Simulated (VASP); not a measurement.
# Si2Ge in VASP: further runs, part 2 of 3

VASP 6.6.1. The steps go on from the part before.

## 3. Single point, PBE (species swapped into a sheet of the MB2-top type)

Input file INCAR:

```
  PREC = Accurate
  ENCUT = 520
  EDIFF = 1E-6
  ISMEAR = 0
  SIGMA = 0.1
  LREAL = False
  LASPH = True
  NELM = 60
  ALGO = Fast
  ISIF = 2
  LWAVE = False
  LCHARG = False
  LDIPOL = True
  IDIPOL = 3
  DIPOL = 0.5 0.5 0.291
  GGA = PE
  NBANDS = 18
```

Input file KPOINTS:

```
Automatic mesh
0
Gamma
  12 12 1
```

Input file POSCAR:

```
Si2Ge
1.0
    4.2981777722      0.0000000000      0.0000000000
   -2.1490888861      3.7223311407      0.0000000000
    0.0000000000      0.0000000000     25.3040380000
Si Ge
2 1
Direct
    0.3333333333      0.6666666667      0.2794682648
    0.6666666667      0.3333333333      0.2794682648
    0.0000000000      0.0000000000      0.3153899514
```

Potentials or basis: VASP PAW PBE potentials, release 64 (Si, Ge_d).

Launch:

```bash
$ cat potpaw_PBE.64/Si/POTCAR potpaw_PBE.64/Ge_d/POTCAR > POTCAR
$ mpirun -np 1 vasp_std > vasp.out
```

OUTCAR:

```text
PREC = Accurate
   ENCUT = 520
   EDIFF = 1E-6
   ISMEAR = 0
   LREAL = False
   LASPH = True
   NELM = 60
   ISIF = 2
   GGA = PE

 ion  position               nearest neighbor table
   1  0.333  0.667  0.279-   2 2.48   2 2.48   2 2.48   3 2.64   3 2.64   3 2.64
   2  0.667  0.333  0.279-   1 2.48   1 2.48   1 2.48   3 2.64   3 2.64   3 2.64
   3  0.000  0.000  0.315-   1 2.64   2 2.64   1 2.64   2 2.64   2 2.64   1 2.64

  LATTYP: Found a hexagonal cell.
 ALAT       =     4.2981777722
 C/A-ratio  =     5.8871548226

  Lattice vectors:

 A1 = (   4.2981777722,   0.0000000000,   0.0000000000)
 A2 = (  -2.1490888861,   3.7223311407,   0.0000000000)
 A3 = (   0.0000000000,   0.0000000000,  25.3040380000)

Analysis of symmetry for initial positions (statically):
=====================================================================
 Subroutine PRICEL returns:
 Original cell was already a primitive cell.

 Routine SETGRP: Setting up the symmetry group for a
 hexagonal supercell.

 Subroutine GETGRP returns: Found 12 space group operations
 (whereof 12 operations were pure point group operations)
 out of a pool of 24 trial point group operations.

The static configuration has the point symmetry C_6v.

Analysis of symmetry for dynamics (positions and initial velocities):
=====================================================================
 Subroutine PRICEL returns:
 Original cell was already a primitive cell.

 Routine SETGRP: Setting up the symmetry group for a
 hexagonal supercell.

 Subroutine GETGRP returns: Found 12 space group operations
 (whereof 12 operations were pure point group operations)
 out of a pool of 24 trial point group operations.

The dynamic configuration has the point symmetry C_6v.

 Subroutine INISYM returns: Found 12 space group operations
 (whereof 12 operations are pure point group operations),
 and found     1 'primitive' translations

----------------------------------------------------------------------------------------

                                     Primitive cell

  volume of cell :     404.8454

  direct lattice vectors                    reciprocal lattice vectors
     4.298177772  0.000000000  0.000000000     0.232656733  0.134324428  0.000000000
    -2.149088886  3.722331141  0.000000000     0.000000000  0.268648855  0.000000000
     0.000000000  0.000000000 25.304038000     0.000000000  0.000000000  0.039519384

  length of vectors
     4.298177772  4.298177772 25.304038000     0.268648855  0.268648855  0.039519384

  position of ions in fractional coordinates (direct lattice)
     0.333333333  0.666666667  0.279468265
     0.666666667  0.333333333  0.279468265
     0.000000000  0.000000000  0.315389951

  ion indices of the primitive-cell ions
   primitive index   ion index
                 1           1
                 2           2
                 3           3

----------------------------------------------------------------------------------------

 KPOINTS: Automatic mesh

Automatic generation of k-mesh.
 Grid dimensions read from file:
 generate k-points for:   12   12    1

 Generating k-lattice:

  Cartesian coordinates                     Fractional coordinates (reciprocal lattice)
[... 36 lines left out ...]
   k-points           NKPTS =     19   k-points in BZ     NKDIM =     19   number of bands    NBANDS=     18
   number of dos      NEDOS =    301   number of ions     NIONS =      3
   total plane-waves  NPLWV = 196608
   dimension x,y,z NGX =    32 NGY =   32 NGZ =  192
   dimension x,y,z NGXF=    64 NGYF=   64 NGZF=  384
   ions per type =               2   1
   NGX,Y,Z   is equivalent  to a cutoff of  12.38, 12.38, 12.61 a.u.
   NGXF,Y,Z  is equivalent  to a cutoff of  24.75, 24.75, 25.23 a.u.
 SYSTEM =  unknown system
   PREC   = accura    normal or accurate (medium, high low for compatibility)
   ISTART =      0    job   : 0-new  1-cont  2-samecut
   ICHARG =      2    charge: 1-file 2-atom 10-const
   ISPIN  =      1    spin polarized calculation?
   LNONCOLLINEAR =      F non collinear calculations
   LSORBIT =      F    spin-orbit coupling
   LASPH  =      T    aspherical Exc in radial PAW
   ENCUT  =  520.0 eV  38.22 Ry    6.18 a.u.   7.99  7.99 47.05*2*pi/ulx,y,z
   NELM   =     60;   NELMIN=  2; NELMDL= -5     # of ELM steps
   EDIFF  = 0.1E-05   stopping-criterion for ELM
   LREAL  =      F    real-space projection
   EDIFFG = 0.1E-04   stopping-criterion for IOM
   NSW    =      0    number of steps for IOM
   IBRION =     -1    ionic relax: 0-MD 1-quasi-New 2-CG
   NFREE  =      0    steps in history (QN), initial steepest desc. (CG)
   ISIF   =      2    stress and relaxation
   ISYM   =      2    0-nonsym 1-usesym 2-fastsym
   POTIM  = 0.5000    time-step for ionic-motion
   TEBEG  =    0.0;   TEEND  =   0.0 temperature during run
   PSTRESS=    0.0 pullay stress
   NELECT =      22.0000    total number of electrons
   NUPDOWN=      -1.0000    fix difference up-down
   EMIN   =  10.00;   EMAX   =-10.00  energy-range for DOS
   EFERMI =   0.00;   METHOD = LEGACY
   ISMEAR =     0;   SIGMA  =   0.10  broadening in eV -4-tet -1-fermi 0-gaus
   EFERMI_NEDOS =   21; number of points for ismear=-14 and -15
   IALGO  =     68    algorithm
   IMIX   =      4    mixing-type and parameters
     AMIX     =   0.40;   BMIX     =  1.00
     AMIX_MAG =   1.60;   BMIX_MAG =  1.00
  volume/ion in A,a.u.               =     134.95       910.68
  Fermi-wavevector in a.u.,A,eV,Ry     =   0.620087  1.171795  5.231548  0.384508
  Thomas-Fermi vector in A             =   1.679114
   LORBIT       =      0    0 simple, 1 ext, 2 COOP (PROOUT), +10 PAW based schemes
   GGA     = PE    functional components
   LHFCALC =     F    Hartree Fock is set to
   AEXX    =    0.0000 exact exchange contribution
   IVDW    =     0    specifies the selected vdW correction
   LEPSILON=     F    determine dielectric tensor
   LRPA    =     F    only Hartree local field effects (RPA)
 non-spin polarized calculation
 RMM-DIIS sequential band-by-band and
 Gauss-broadening in eV      SIGMA  =   0.10
  energy-cutoff  :      520.00
  volume of cell :      404.85
 maximum number of plane-waves:     10950
 NGX is ok and might be reduce to    32
   NGX = 15   NGY = 15   NGZ = 95

 dipolmoment           0.000000      0.000000      0.000006 electrons x Angstroem

 number of electron      22.0000002 magnetization

 dipolmoment           0.000000      0.000000     -0.023683 electrons x Angstroem

 Free energy of the ion-electron system (eV)
  ---------------------------------------------------
  ext. energy  EPLUGINS =         0.00000000
  ---------------------------------------------------
  free energy    TOTEN  =       -12.73789858 eV

  energy without entropy =      -12.73154074  energy(sigma->0) =      -12.73471966

 E-fermi :  -2.6900     XC(G=0):  -1.9669

 val. band max:       -2.8028920864   @ k =   0.0833   0.0000   0.0000
 cond. band min:      -2.6538327344   @ k =   0.2500   0.0833   0.0000
 fundamental gap:      0.1490593520
 Fermi energy:        -2.6900474659

 k-point     1 :       0.0000    0.0000    0.0000
  band No.  band energies     occupation
      1     -27.4264      2.00000
      2     -27.4146      2.00000
      3     -27.4146      2.00000
      4     -27.3876      2.00000
      5     -27.3876      2.00000
      6     -15.2349      2.00000
[... 376 lines left out ...]
      5     -27.3856      2.00000
      6     -12.1141      2.00000
[... 10 lines left out ...]
     17       2.5055      0.00000
     18       4.7126      0.00000

------------------------ aborting loop because EDIFF is reached ----------------------------------------

 vacuum level on the upper side and lower side of the slab       (xc-potential included)        -0.139         0.124

  FORCE on cell =-STRESS in cart. coord.  units (eV):
  Direction    XX          YY          ZZ          XY          YZ          ZX
  --------------------------------------------------------------------------------------
  -------------------------------------------------------------------------------------
  Total        0.4282656      0.4282656      0.4585837     -0.0000000      0.0000000      0.0000000
  in kB        1.6948628      1.6948628      1.8148469     -0.0000000      0.0000000      0.0000000
  external PRESSURE =       1.7348575 kB  Pullay stress =       0.0000000 kB

 VOLUME and BASIS-vectors are now :
 -----------------------------------------------------------------------------
  energy-cutoff  :      520.00
  volume of cell :      404.85
      direct lattice vectors                 reciprocal lattice vectors
     4.298177772  0.000000000  0.000000000     0.232656733  0.134324428  0.000000000
    -2.149088886  3.722331141  0.000000000     0.000000000  0.268648855  0.000000000
     0.000000000  0.000000000 25.304038000     0.000000000  0.000000000  0.039519384

 POSITION                                       TOTAL-FORCE (eV/Angst)
 -----------------------------------------------------------------------------------
     -0.00000      2.48155      7.07168         0.000000      0.000000     -0.258451
      2.14909      1.24078      7.07168        -0.000000     -0.000000     -0.258451
      0.00000      0.00000      7.98064         0.000000      0.000000      0.516903
 -----------------------------------------------------------------------------------
    total drift:                               -0.000000     -0.000000      0.000792

  FREE ENERGIE OF THE ION-ELECTRON SYSTEM (eV)
  ---------------------------------------------------
  free  energy   TOTEN  =       -12.7378985769 eV

  energy  without entropy=      -12.7315407441  energy(sigma->0) =      -12.73471966

 vacuum level on the upper side and lower side of the slab         1.410         1.679
```

Run time: 3.5 min. Hardware: 1 thread of Intel Xeon Platinum 8259CL at 2.50GHz (Skylake/Cascade Lake), shared host; peak memory 0.53 GiB.

Results:

| Quantity | Value |
| --- | --- |
| Free energy | -12.7379 eV |
| Largest force | 0.517 eV/Å |
| Band gap on the k mesh | none (metal or under the smearing width) |

Forces in eV/Å, atoms in the order of the input:
```
Si   0.000  0.000 -0.258
Si   0.000  0.000 -0.258
Ge   0.000  0.000  0.517
```

## 4. Single point, PBE (species swapped into a sheet of the MB2-top type)

Input file INCAR:

```
PREC = Accurate ; ENCUT = 520
EDIFF = 1E-7 ; ISMEAR = 0
SIGMA = 0.1 ; LREAL = F
LASPH = T ; NELM = 100
ALGO = Fast ; ISIF = 2
LWAVE = F ; LCHARG = F
LDIPOL = T ; IDIPOL = 3
DIPOL = 0.5 0.5 0.272 ; GGA = PE
NBANDS = 18
```

Input file KPOINTS:

```
regular mesh
0
Gamma
  15 15 1
```

Input file POSCAR:

```
Si2Ge
1.0
    3.9904992199      0.0000000000      0.0000000000
   -1.9952496099      3.4558736982      0.0000000000
    0.0000000000      0.0000000000     27.1414624902
Si Ge
2 1
Direct
    0.3333333333      0.6666666667      0.2507361503
    0.6666666667      0.3333333333      0.2507361503
    0.0000000000      0.0000000000      0.3136639697
```

Launch:

```bash
$ cat potpaw_PBE.64/Si/POTCAR potpaw_PBE.64/Ge_d/POTCAR > POTCAR
$ mpirun -np 1 vasp_std > vasp.out
```

Wall time 6.1 min (1 thread of Intel Xeon Platinum 8259CL at 2.50GHz (Skylake/Cascade Lake), shared host); peak memory 0.54 GiB.

The run converged. Its results:

```
Free energy            : -13.1930 eV
Largest force          : 0.007 eV/Å
Band gap on the k mesh : none (metal or under the smearing width)
```

Forces on the atoms (eV/Å):
```
Si   0.000  0.000 -0.003
Si   0.000  0.000 -0.003
Ge   0.000  0.000  0.007
```

Levels at points of the mesh, in eV from the Fermi level:
```tsv
k point	band 7	band 8	band 9	band 10	band 11	band 12	band 13	band 14	band 15	band 16
(0.00, 0.00, 0.00)	-7.27	-2.20	-2.20	-1.90	-0.05	-0.05	0.32	1.72	3.63	4.27
```

(Part 2 of 3 ends here.)
